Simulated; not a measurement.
The cell is Li2IF, ordered on the rocksalt lattice (P4/mmm) with 4 atoms a cell; cell and atoms were relaxed with r2SCAN. It is tetragonal, P4/mmm (No. 123); conventional cell a = 3.888 Å, c = 5.178 Å, 19.57 Å³ an atom. F is surrounded by 6 Li at 2.59–2.75 Å; Li is surrounded by 2 F at 2.59 Å and 4 I at 2.75 Å; I is surrounded by 6 Li at 2.59–2.75 Å; Li is surrounded by 2 I at 2.59 Å and 4 F at 2.75 Å.

```
CELL_PARAMETERS angstrom
3.88842 0.00000 0.00000
0.00000 3.88842 0.00000
0.00000 0.00000 5.17753
ATOMIC_POSITIONS crystal
F 0.00000 0.00000 0.00000
Li 0.00000 0.00000 0.50000
I 0.50000 0.50000 0.50000
Li 0.50000 0.50000 0.00000
```

3 runs of a PAW code on this cell differ in the functional (and in the settings that go with it). Levels are in eV from each run's valence top; v1 is the last filled band, c1 the first empty one.

Run A, mean stress 0.0 GPa (compression positive):
```tsv
point	v4	v3	v2	v1	c1	c2
Γ	-1.96	-1.22	-0.47	-0.47	5.68	7.44
X	-2.15	-2.02	-1.76	-0.06	7.27	7.81
M	-2.06	-1.73	-1.73	-1.60	6.27	8.56
```

Run B, mean stress 0.0 GPa (compression positive):
```tsv
point	v4	v3	v2	v1	c1	c2
Γ	-2.01	-1.25	-0.48	-0.48	6.37	8.15
X	-2.21	-2.05	-1.81	-0.06	7.99	8.54
M	-2.11	-1.78	-1.78	-1.62	6.99	9.28
```

Run C, mean stress +0.4 GPa (compression positive):
```tsv
point	v4	v3	v2	v1	c1	c2
Γ	-1.31	-0.72	-0.32	-0.32	4.57	6.37
X	-1.44	-1.41	-1.00	-0.06	6.18	6.72
M	-1.50	-1.30	-1.10	-1.10	5.22	7.50
```

Question: Match the runs to PBE, HSE06, PBE0.

Answer: A is HSE06, B is PBE0, C is PBE. In order of the gap: PBE 4.25, HSE06 5.28, PBE0 5.98 eV.

All values are calculated for a non-magnetic cell, which may be hypothetical.

No spin-orbit coupling is included; it can move band edges with weight on the heavy atoms by tenths of an eV.

The stress of a hybrid is loosely converged in these runs.

The meshes of the hybrids are coarse, so their gaps aren't converged to the digits shown.

Wall times with 4 atoms in the input: PBE band structure, 3.5 s; r2SCAN relaxation, 12 s; PBE relaxation, 29 s; HSE06 single point, 40 s; PBE0 single point, 40 s. They ran on 2 threads of Arm Neoverse V2. Launch command: `dft run input.yaml --threads 2 --pin off --max-ram 2211MiB --backend cpu --events-out ev --progress --plain --runs-dir out`. Each time covers all that its run computed. The hosts were shared, so the times are rough. The program was a development build.
